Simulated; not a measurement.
**An added Al started as a split pair with an In atom in zincblende InP, 65 atoms, charge 0**

All numbers come from an electronic-structure code (PAW, plane waves, no spin–orbit coupling) at the single k point (¼, ¼, ¼) without its symmetry partners. The atoms were relaxed with PBEsol in a fixed cell; other functionals are single points on those atoms unless said otherwise. The valence top and gap of the host come from its small cell on a dense mesh, with the band extrema sought between the mesh points, lined up by the mean potential, PBEsol gap 0.57 eV, r²SCAN gap 1.11 eV.

Cell: a = 11.756 Å, b = 11.756 Å, c = 11.756 Å, α = 90.00°, β = 90.00°, γ = 90.00°.

Nearest atoms after relaxation, from the placed atom (for vacancies from the middle of the vacant sites): P at 2.34 Å, P at 2.45 Å, P at 2.45 Å, In at 2.83 Å, In at 3.07 Å, In at 3.27 Å, In at 3.27 Å.

Chemical potentials μ are those of reference phases of the elements at zero temperature by the same functional (the usual solids, diamond for C, grey Sn, and the molecules H2, N2, O2, F2, Cl2, Br2 and S8).

```tsv
functional	E(defect) − E(host) − Σ nμ + q·E_VBM (eV)	monopole (eV)	alignment (eV)	formation energy at E_F = VBM (eV)	moment (μB)	wall time, shared host
PBEsol	3.15	0.00	0.00	3.15	1.0	36 s on NVIDIA H100 (relaxation)
r²SCAN	3.74	0.00	0.00	3.74	1.0	24 s on NVIDIA H100
```

r²SCAN one-electron levels near the gap (the ten most localised at most), from the host's valence top:

| level (eV) | spin | filling | atoms sharing it | element of the atom with most weight |
| --- | --- | --- | --- | --- |
| -0.18 | up | 1.00 | 46.1 | spread |
| -0.17 | down | 1.00 | 46.1 | spread |
| -0.16 | up | 1.00 | 46.4 | spread |
| -0.15 | down | 1.00 | 46.5 | spread |
| 0.71 | up | 1.00 | 14.3 | In |
| 0.85 | down | 1.00 | 10.4 | In |
| 1.07 | up | 1.00 | 16.0 | Al |

The charge may sit partly in a band of the host, at the cell's one k point and not at the band edge; then the formation energy is too high and the charge correction doesn't apply as it stands.

All elements are taken at their own reference at once; growth conditions shift these energies, within the limits that competing phases set.

One k point and a cell of this size can leave errors of several tenths of an eV in such numbers.
